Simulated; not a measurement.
## Property card for TiAl₅N₆

Method: DFT PBE, scalar-relativistic, plane waves, PAW.

Settings: cutoff 420 eV, Γ-centred mesh 14×10×4 on the computed 12-atom cell, Gaussian smearing of 0.10 eV; no spin polarisation.

The structure is relaxed at this level of theory with its symmetry kept, and needn't be the ground state of this composition.

Space group Pmmm (No. 47), orthorhombic, a = 2.889 Å, b = 4.112 Å, c = 8.778 Å. Around Ti lie 6 N at 2.06–2.14 Å, 2 Ti at 2.89 Å and 10 Al at 2.93–2.95 Å; Al on a site of symmetry mm2 is surrounded by 6 N at 2.03–2.09 Å, 8 Al at 2.88–3.02 Å and 4 Ti at 2.93 Å; Al on a second site of symmetry mm2 is surrounded by 6 N at 2.00–2.06 Å, 11 Al at 2.87–2.90 Å and 1 Ti at 2.95 Å; around Al on a site of symmetry mmm lie 6 N at 2.05–2.06 Å; N on a site of symmetry mm2 is surrounded by 6 Al at 2.03–2.06 Å; N on a site of symmetry mmm is surrounded by 6 Al at 2.04–2.06 Å; 2 more sites not described.

```json
{"Volume per atom": "8.69 Å³", "Formation energy from the elements' standard states (uncorrected)": "-1.200 eV/atom", "Kohn–Sham band gap": "none (metal)", "Density of states at the Fermi level": "1.7 states/eV per cell", "Orbital (Löwdin) character within 0.5 eV of the Fermi level": "Ti 3d 80 %, N 2p 13 %, unprojected 4 %"}
```

A magnetic start lost its moments in a first run, so spin was left out; other magnetic orders weren't tried.

Another cell of TiAl5N6 relaxed alike, in P4/mmm, lies 22 meV/atom lower, so this cell isn't the stable form at this level.

The cell was found from a structure generator's guess, not taken from experiment. Löwdin shares on free-atom orbitals overweight diffuse shells.

Wall times with 12 atoms in the input, where recorded: PBE single point (2 runs), 50 s to 2.3 min each; PBE cell relaxation (2 runs), 3.1 to 3.8 min each. They ran on one thread of Arm Neoverse V2. Launch command: `dft run input.yaml --threads 1 --pin off --max-ram 2560MiB --backend cpu --events-out ev --progress --plain --runs-dir out`. Each time covers all that its run computed. The hosts were shared, so the times are rough. The program was a development build.
